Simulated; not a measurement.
# Ba3MgF8 (fluorite sites, Cmmm) by several functionals

All numbers come from a plane-wave code. (Calculated; non-magnetic; the phase may be known or hypothetical.)

The cell is Ba3MgF8 on the sites of the fluorite structure (relaxed group Cmmm); cell and atoms were relaxed with r2SCAN. It is orthorhombic, Cmmm (No. 65); conventional cell a = 8.090 Å, b = 11.793 Å, c = 4.352 Å, 17.30 Å³ an atom. Around Ba lie 8 F at 2.55–2.73 Å; around F lie 1 Mg at 2.15 Å and 1 F at 2.68 Å and 3 Ba at 2.72–2.73 Å; around Ba lie 8 F at 2.59–2.72 Å; around F lie 2 Mg at 2.54 Å and 2 Ba at 2.60 Å and 1 F at 2.61 Å; around F lie 4 Ba at 2.55–2.59 Å; around Mg lie 8 F at 2.15–2.54 Å.

```
Ba F Mg
1.0
     4.04486   -5.89665    0.00000
     4.04486    5.89665    0.00000
     0.00000    0.00000    4.35207
Ba F Mg
3 8 1
Direct
  0.00000 0.50000 0.00000
  0.50000 0.50000 0.50000
  0.50000 0.00000 0.00000
  0.32115 0.09396 0.50000
  0.09396 0.32115 0.50000
  0.88921 0.11079 0.00000
  0.61871 0.38129 0.00000
  0.38129 0.61871 0.00000
  0.11079 0.88921 0.00000
  0.90604 0.67885 0.50000
  0.67885 0.90604 0.50000
  0.00000 0.00000 0.50000
```

Relaxed lattice by functional, symmetry kept:
```csv
functional,k mesh,a (Å),b (Å),c (Å),volume (Å³/atom)
PBE,4×4×6,8.162,11.901,4.407,17.84
r2SCAN,4×4×6,8.090,11.793,4.352,17.30
PBEsol,4×4×6,8.060,11.730,4.306,16.96
```

On this one geometry the levels give:
```
  level  k mesh  gap (eV)      kind  edges  least direct gap (eV)
    PBE   4×4×6      5.20  indirect  Z → Γ                   5.23
PBE+SOC   4×4×6      5.20  indirect  Z → Γ                   5.23
 r2SCAN   4×4×6      5.73  indirect  Z → Γ                   5.76
  HSE06   2×2×4      7.06  indirect  Z → Γ                   7.09
   PBE0   2×2×4      7.83  indirect  Z → Γ                   7.86
```
PBE: smearing of 0.02 eV; the others have fixed occupations.
Wave cutoffs: 420 eV, 500 eV (r2SCAN).

The HSE06 gap is indirect, 7.06 eV (Z to Γ), below the direct gap of 7.09 eV at Γ. Spin-orbit coupling changes the PBE gap by 0.00 eV, to 5.20 eV.

r2SCAN covers 28 % of the step from PBE to HSE06. For gaps to 0.1 eV, spin-orbit coupling (up to 0.01 eV here) can be left out. Direct and least gap lie within 0.04 eV at some levels, so the kind of gap isn't settled.

r2SCAN (ground state on 4×4×6): The electronic dielectric tensor ε∞ is 2.30, 2.27 and 2.25 along x, y and z. Born charges, averaged over directions: Ba +2.57 to +2.62, F -1.33 to -1.22, Mg +2.26 e. The program notes that the ground state's band table doesn't vouch for all the bands that the response reads.

On the PBEsol cell (a = 8.060 Å, b = 11.730 Å, c = 4.306 Å), with PBEsol: 3 optical levels at Γ are imaginary (199i, 79i, 25i cm⁻¹, printed negative), so this structure is unstable at this level. ε∞: 2.44, 2.42 and 2.40 along x, y and z. Born charges, averaged over directions: Ba +2.61 to +2.65, F -1.35 to -1.23, Mg +2.28 e. The program notes that the ground state's band table doesn't vouch for all the bands that the response reads.

Only the levels marked +SOC include spin-orbit coupling.

The meshes of the hybrids are coarse, so their gaps aren't converged to the digits shown.

Time and hardware: 10 timed runs behind this took 22 to 93 s of wall time each (median 32 s), on one NVIDIA H100 GPU, with 2 threads of AMD EPYC 7R13 (Zen 3). Among them: r2SCAN single point (12 atoms), 22 s; r2SCAN relaxation (12 atoms), 24 s; PBE band structure (12 atoms), 29 s; PBE relaxation (12 atoms), 35 s; PBE0 single point (12 atoms), 68 s; PBEsol phonon run, 93 s. The times give a sense of scale, and aren't a controlled comparison. The hosts were shared, so the times are rough. The program was a development build.
